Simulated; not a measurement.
Method: DFT PBE, scalar-relativistic, plane waves, PAW. All cells share a 420 eV cutoff and Γ-centred k meshes spaced about 0.3 Å⁻¹ or finer (0.25 for metals, 2π included). Collinear spin in cells that started with moments and kept them past the coarse steps, no spin elsewhere.

Temperature and zero-point effects are left out. All come from trial cells, and lower structures may exist.

Question: Which of these relaxed structures of Mn3B2P is the lowest in energy?
1.

Space group P-3m1 (No. 164). a = 3.041 Å, b = 3.041 Å, c = 7.775 Å, α = 90.00°, β = 90.00°, γ = 120.00°
```json
{"atom": "Mn", "site": "2d", "symmetry": "3m.", "x": "0.3333", "y": "0.6667", "z": "0.2150"}
{"atom": "Mn", "site": "1b", "symmetry": "-3m.", "x": "0.0000", "y": "0.0000", "z": "0.5000"}
{"atom": "B", "site": "2d", "symmetry": "3m.", "x": "0.3333", "y": "0.6667", "z": "0.6480"}
{"atom": "P", "site": "1a", "symmetry": "-3m.", "x": "0.0000", "y": "0.0000", "z": "0.0000"}
```

2.

Space group P-4m2 (No. 115). a = 3.127 Å, b = 3.127 Å, c = 5.863 Å, α = 90.00°, β = 90.00°, γ = 90.00°
```tsv
atom	site	symmetry	x	y	z
Mn	2g	2mm.	0.0000	0.5000	0.3642
Mn	1b	-4m2	0.5000	0.5000	0.0000
B	2g	2mm.	0.0000	0.5000	0.7239
P	1a	-4m2	0.0000	0.0000	0.0000
```

3.

Space group P4/mmm (No. 123). a = 2.640 Å, b = 2.640 Å, c = 7.677 Å, α = 90.00°, β = 90.00°, γ = 90.00°
| atom | site | symmetry | x | y | z |
| --- | --- | --- | --- | --- | --- |
| Mn | 1a | 4/mmm | 0.0000 | 0.0000 | 0.0000 |
| Mn | 2g | 4mm | 0.0000 | 0.0000 | 0.6861 |
| B | 2h | 4mm | 0.5000 | 0.5000 | 0.8581 |
| P | 1d | 4/mmm | 0.5000 | 0.5000 | 0.5000 |

4.

Space group P6/mmm (No. 191). a = 5.108 Å, b = 5.108 Å, c = 2.875 Å, α = 90.00°, β = 90.00°, γ = 120.00°
```tsv
atom	site	symmetry	x	y	z
Mn	3f	mmm	0.5000	0.0000	0.0000
B	2d	-6m2	0.3333	0.6667	0.5000
P	1a	6/mmm	0.0000	0.0000	0.0000
```

Answer: 1. It has space group P-3m1 (No. 164); the next, 2, with space group P-4m2 (No. 115), lies 19 meV/atom higher. Largest moments: 1 2.1 μB, 2 2.2 μB, 4 1.6 μB, 3 0.0 μB. Counting B or P atoms around Mn (for each partner element, those within 1.25 times its shortest distance or 1.15 times the sum of covalent radii, where it is the nearest in units of that sum or under 1.3; a slash parts the counts of unlike sites), the lowest has Mn 6 and the next has Mn 7/8.

The magnetic state reached may not be the lowest. Cells relaxed within their symmetry can be saddle points. Some candidate types were left out of the draw beforehand, so a known form may be missing.

Timing: 8 of the runs behind this (PBE cell relaxation; inputs of 6 atoms) took 42 s to 4.5 min of wall time each (median 96 s), on one thread of Arm Neoverse V1. Launch command: `dft run input.yaml --threads 1 --pin off --max-ram 2560MiB --backend cpu --events-out ev --progress --plain --runs-dir out`. The hosts were shared, and the program was a development build.
